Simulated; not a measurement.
An input:

```yaml
crystal:
  lattice:
    - [2.9316769224, 0.0, 0.0]
    - [-1.4658384612, 2.5389066905, 0.0]
    - [0.0, 0.0, 5.8033456089]
  atoms:
    - { symbol: Cd, position: [0.3333333333, 0.6666666667, 0.25] }
    - { symbol: Cd, position: [0.6666666667, 0.3333333333, 0.75] }
hamiltonian:
  xc: rpbe
  pseudopotentials:
    kind: paw
    paw:
      Cd: "pseudopotentials/Cd.paw"
basis:
  ecutwfc: 420
  fft_grid_basis: typed
kpoints:
  mp_grid: { grid: [19, 19, 9], shift: [0, 0, 0] }
magnetization:
  spin_polarized: false
scf:
  occupations: { method: fermi_dirac, width: 0.1 }
output:
  stress: true
```

Output

```
Engine: dft, x86_64-unknown-linux-gnu
Pseudopotentials: kind: paw
Pseudopotential: Cd, paw, valence charge 20, recommended cutoff 420 eV (normal) 
Functional definition: RPBE
  parameter kappa = 0.804
  parameter beta = 0.06672455060314922
  exchange = rpbe_x(kappa = kappa, mu = beta*pi^2/3)
  correlation = pbe_c(beta = beta)
Crystal: 2 atoms, lattice volume = 43.196 Å³
Basis set: ecut = 420 eV, 835 PW (Γ)
Bands: 24, of which v1, the nominal top of the filled ones, is band 20 counted from 1 (19 counted from 0)
Symmetry: 24 space group operations
Space group: P63/mmc (ITA 194), of the structure as read, at distance tolerance 3.5e-5 Å
k-points: 200 of 3249
Non-local potential: Cd, projectors of the file, l = 0: 3, l = 1: 2, l = 2: 2, l = 3: 1
PAW form: soft (Blöchl's): semilocal exchange-correlation on the pseudo side does not see the compensation charge
PAW frozen core: Cd, regenerated for the run's functional, and the local potential with it (the file was generated under x = pbe(κ = 0.804, μ = 0.2195149727645171), c = pbe(β = 0.06672455060314922))
PAW one-centre angular grid: Cd, 590 points (default); XC on 64 Gauss nodes
Initial density: superposition of atomic densities (neutral atoms: chi_scale 0, normalization atom), corrected by the library's trained network
Initial wavefunctions: pseudopotential atomic-orbital guess
Functional: x = rpbe, c = pbe(β = 0.06672455060314922)
SCF iter   1: F=—  HF=-16525.281347 eV  |F-HF|=—  |Δ(HF+E_count)|=         —  Δρ=4.32e-3  dr2=5.93e-3  ethr=1.77e-3  ⟨swp⟩=5.7  Hψ=18368  notcnv=0
SCF iter   2: F=—  HF=-16525.280216 eV  |F-HF|=—  |Δ(HF+E_count)|=   1.13e-3  Δρ=1.51e-3  dr2=7.63e-4  ethr=1.48e-5  ⟨swp⟩=2.8  Hψ=10055  notcnv=0
SCF iter   3: F=—  HF=-16525.280132 eV  |F-HF|=—  |Δ(HF+E_count)|=   8.40e-5  Δρ=5.26e-4  dr2=9.46e-5  ethr=1.91e-6  ⟨swp⟩=2.2  Hψ=7177  notcnv=0
SCF iter   4: F=—  HF=-16525.280158 eV  |F-HF|=—  |Δ(HF+E_count)|=   2.61e-5  Δρ=1.02e-4  dr2=7.34e-6  ethr=2.36e-7  ⟨swp⟩=2.2  Hψ=5832  notcnv=0
SCF iter   5: F=—  HF=-16525.280157 eV  |F-HF|=—  |Δ(HF+E_count)|=   8.09e-7  Δρ=2.09e-5  dr2=1.69e-7  ethr=1.84e-8  ⟨swp⟩=2.4  Hψ=7242  notcnv=0
SCF iter   6: F=-16525.280157 eV  HF=-16525.280157 eV  |F-HF|=2.21e-9  |Δ(HF+E_count)|=   3.53e-8  Δρ=4.84e-6  dr2=5.27e-9  ethr=2.50e-10  ⟨swp⟩=4.0  Hψ=14016  notcnv=0
SCF 1 converged in 6 iterations: F = -16525.280157 eV  dr2 = 5.27e-9
SCF converged after 6 iterations
Free energy (F): -16525.280157 eV
Harris-Foulkes:  -16525.280157 eV  (|F-HF|=2.21e-9)
Internal energy: -16525.261621 eV  (E = F + TS)
E sigma→0 (E₀):  -16525.270889 eV
Entropy (-TS):   -0.018536 eV (-9.268 meV/atom)
Fermi energy:    14.825942 eV
--- Per-component energies (eV) ---
  E_band       = -786.211144
  E_kinetic    = 1010.021365
  E_local      = -5913.726470  (includes V_loc(G=0)·N_el)
  E_nonlocal   = 61.685597
  E_hartree    = 2787.934156
  E_xc         = -355.382267
  E_vxc        = -445.041309  (∫ρ·V_xc dr)
  E_paw        = -8179.960122  (= ΣΔE_a)
  E_vpaw       = -1075.016341  (= ΣTr[D̂ρ^β])
  E_aug_tail   = 0.000029  (compensation charges beyond the density's cutoff)
  E_ewald      = -5935.609550
  E_core_change = -0.224359  (= ΣΔE_core)
  E_smearing   = -0.018536  (= −TS)
  E_closure    = -0.000000  (closes the sum)
  Σ components = -16525.280157   (vs F -16525.280157, Δ=0.00e0)
--- Stress (GPa, compression-positive) ---
        8.025113      -0.000000       0.000000
       -0.000000       8.025113       0.000000
        0.000000       0.000000       3.792401
  P = ⅓ Tr σ = 6.6142 GPa (66.142 kbar)
```

Cost: the RPBE equation of state behind this (2 atoms in its input) took 18 s of wall time on one thread (processor not recorded). The program was a development build.
